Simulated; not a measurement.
Level of theory: DFT, PBEsol, scalar-relativistic, no spin polarisation; plane waves to 420 eV with PAW datasets, Γ-centred 10×10×10 mesh, 0.05 eV Gaussian smearing; PAW files: the program's generated set soft_2.

A crystal of composition NaXSe2, relaxed at this level of theory, gives this pattern between 10° and 80°.

Cu Kα1 powder pattern (kinematic, no thermal factors).
```tsv
2θ (°)	relative intensity
12.82	61
26.01	25
27.08	2
31.00	100
33.67	8
39.13	1
40.03	17
43.60	37
45.22	36
47.20	16
52.91	4
53.05	6
55.51	9
55.84	19
57.55	2
61.31	2
61.96	5
64.62	12
67.86	2
72.10	3
72.21	15
74.29	4
74.58	16
76.06	2
78.91	5
79.95	5
```

Which lattice and cell does the pattern come from?

Trigonal, space group R-3m (No. 166), a = 4.007 Å, b = 4.007 Å, c = 20.700 Å, α = 90.00°, β = 90.00°, γ = 120.00°. The line positions fix the lattice at most, not the space group, and lines under 1 % of the strongest aren't listed; this is the group of the computed cell.

A compound NaXSe2 has these computed properties.

- Band gap: 1.71 eV
- Smallest direct gap: 2.82 eV
- f electrons (orthogonalised atomic orbitals): X 13.99
- Formation energy from the elements (0 K, uncorrected): -1.66 eV/atom

Sites: Na on 3b, X on 3a, Se on 6c.

Which element is X?
A. Yb
B. Lu
C. Hf
D. Tm

B. X is Lu, so the compound is NaLuSe2.

This is a trial structure made by placing the elements on a prototype's sites, so it needn't be the stable form.

Semilocal functionals underestimate band gaps, commonly by a third or more. Spin–orbit coupling, which matters for such heavy elements, is left out.

Time and hardware: the PBEsol single point behind this (4 atoms in its input) needed 36 s (wall time) on 4 threads (processor not recorded). The program was a development build.
